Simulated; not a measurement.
# HfSeS (P3m1): levels without and with spin-orbit coupling

Aim: the levels without and with spin-orbit coupling, for HfSeS (P3m1), run from a script.

All numbers are computed with the Python package of the program. The levels of theory stand in the script.

## 1. The structure

It takes space group P3m1 (No. 156, trigonal). The conventional cell has a = 3.702 Å, b = 3.702 Å, c = 6.283 Å, α = 90.00°, β = 90.00°, γ = 120.00°. Hf (site symmetry 3m) is surrounded by 3 S at 2.54 Å and 3 Se at 2.67 Å. Around Se (site symmetry 3m) lie 3 Hf at 2.67 Å. Around S (site symmetry 3m) lie 3 Hf at 2.54 Å.

No structure file is read: the coordinates are typed or built in the script.

## 2. The code

Input file soc_hfses.py:

```python
from dataclasses import dataclass

import dft as az


@dataclass(frozen=True)
class Settings:
    xc: str = "pbe"
    cutoff_ev: int = 450
    kgrid: tuple[int, ...] = (6, 6, 3)


settings = Settings()


def main() -> None:
    structure = (
        az.Lattice.of((3.702041, 0.0, 0.0), (-1.85102, 3.206061, 0.0), (0.0, 0.0, 6.283161))
        .atom("Hf", (2 / 3, 1 / 3, 0.988121))
        .atom("Se", (0.0, 0.0, 0.242484))
        .atom("S", (1 / 3, 2 / 3, 0.769395))
    )

    model = structure.calculation()
    model = model.functional(settings.xc).occupations(az.OccupationsMethod.FIXED)
    model = model.basis(settings.cutoff_ev)
    model = model.kpoints(*settings.kgrid, center="gamma")
    model = model.band_table()
    for label, variant in (("scalar-relativistic", model), ("spin-orbit", model.spin(soc=True))):
        report = variant.run(threads=1).report
        zero = report["band_edges_ev"][0] if report.get("band_edges_ev") else report["fermi_energy_ev"]
        near = [round(e - zero, 3) for e in report["eigenvalues_ev"][0] if abs(e - zero) < 4]
        print(label)
        print("  band edges (eV):", [round(e, 3) for e in report.get("band_edges_ev") or []] or "none reported")
        print("  levels at k =", report["kpoints_frac"][0], "within 4 eV of the zero:", near)


if __name__ == "__main__":
    main()
```

## 3. The calls as engine input

The package turns the script's settings into the engine's input (first run):

```yaml
crystal:
  lattice:
    - [3.702041, 0.0, 0.0]
    - [-1.85102, 3.206061, 0.0]
    - [0.0, 0.0, 6.283161]
  atoms:
    - { symbol: Hf, position: [0.6666666666666666, 0.3333333333333333, 0.988121] }
    - { symbol: Se, position: [0.0, 0.0, 0.242484] }
    - { symbol: S, position: [0.3333333333333333, 0.6666666666666666, 0.769395] }
basis:
  ecutwfc: 450.0
kpoints:
  mp_grid:
    grid: [6, 6, 3]
    shift: [0.0, 0.0, 0.0]
hamiltonian:
  xc: pbe
scf:
  occupations:
    method: fixed
output:
  eigenvalues: true
```

## 4. Running it

Launch:

```bash
> python soc_hfses.py
```

The program printed:

```text
scalar-relativistic
  band edges (eV): [9.233, 10.053]
  levels at k = [0.0, 0.0, 0.0] within 4 eV of the zero: [-2.952, -2.952, -0.327, -0.0, 0.0, 1.612, 1.612, 2.178]
RunWarning: iter 1: σ=0 fill of 48 bands saw a band overlap (occupied 8.8431 eV > unoccupied 8.7350 eV) — on an unconverged iterate often a transient of an unconverged empty band; one that stands at the close is told there (band_overlap_at_count); if the run fails to converge, the spectrum is likely genuinely metallic [...]
spin-orbit
  band edges (eV): [9.371, 10.058]
  levels at k = [0.0, 0.0, 0.0] within 4 eV of the zero: [-3.091, -3.091, -3.086, -3.086, -0.574, -0.574, -0.183, -0.183, -0.0, 0.0, 1.436, 1.436, 1.491, 1.491, 2.105, 2.105]
```

(Warnings from the package without file and line, shortened.)

It took 27 s on 1 thread of Arm Neoverse V2, shared host; peak memory 0.69 GiB.

## 5. What changed from run to run

The engine's inputs for the other runs:

Run 2, against run 1:

```diff
@@ -17,0 +18,3 @@
+magnetization:
+  noncollinear: true
+  spin_orbit: true
```

Lines on the test bed's own set-up are left out of the output.

## 6. Run by run

From the records of these 2 runs:

```
run  spin-orbit  energy (eV/atom)  gap on the mesh (eV)  iterations in all  CPU time (s)
  1     not set        -7365.6140                  0.82                  7             3
  2         yes        -7371.8808                  0.69                 11            24
```

Totals hang on method, basis and potentials, so only like runs compare.

## 7. Summary of results

| quantity | value |
| --- | --- |
| runs compared | 2 |
| gap on the mesh | 0.69 (with spin-orbit coupling) to 0.82 eV (without spin-orbit coupling) |

**Reading.** The gap on the mesh runs from 0.69 eV (with spin-orbit coupling) to 0.82 eV (without spin-orbit coupling). The dearest, run 2 (with spin-orbit coupling), took some 7.9 times as long as run 1 (without spin-orbit coupling). Reading the output:
- The computed bands are complete only to about 4.4 eV above the Fermi level.
- This cell is a computed structure, which may not be the phase found in nature.
- Levels are Kohn-Sham eigenvalues on this mesh.
- With spin-orbit coupling each level holds one electron and, with inversion or at time-reversal points, comes in pairs; a window in energy can cut a split set.
